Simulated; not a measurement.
One structure, 3 elements: B2O, Ga2O, In2O

Plane-wave DFT with scalar-relativistic PAW potentials, cutoff 420 eV, Γ-centred meshes chosen by cell and gap, Gaussian smearing with energies taken to zero width. Every cell was relaxed (cell and atoms) in a run of its own, within the symmetry of its start. Functional: PBE.

All members share space group Fm-3m and the same sites; only the element on one set of sites changes (B, Ga, In). Members needn't be the stable form of their composition. Energies over the elements, where given, are against the elements' standard states in the same functional (H₂, N₂, O₂ and halogens uncorrected, Hg as a solid). The first member:

Space group Fm-3m (No. 225). a = 4.935 Å, b = 4.935 Å, c = 4.935 Å, α = 90.00°, β = 90.00°, γ = 90.00°
```csv
atom,site,symmetry,x,y,z
B,8c,-43m,0.2500,0.7500,0.7500
O,4a,m-3m,0.0000,0.0000,0.0000
```

```csv
compound,V (Å³/atom),a (Å),energy over elements (eV/atom)
B2O,10.02,4.935,2.312
In2O,21.99,6.414,-0.155
```

Q: Predict the member with Ga.

A: V (Å³/atom) 17.66, a (Å) 5.962, energy over elements (eV/atom) -0.100. Interpolating linearly in period between B and In would give 18.00 Å³/atom (1.9 % too large), with 0.667 eV/atom over the elements. Over the whole series the volume grows at each step down the group; all are metallic on the mesh; binding against the elements strengthens.

Spin polarisation was left out, and a magnetic state may lie lower.

Cost: 7 timed runs behind this took 0.82 to 39 s of wall time each (median 13 s), on 1 to 8 threads of various Arm Neoverse and Intel Xeon processors (where recorded). Some hosts were shared, so the times are rough. The program was a development build.
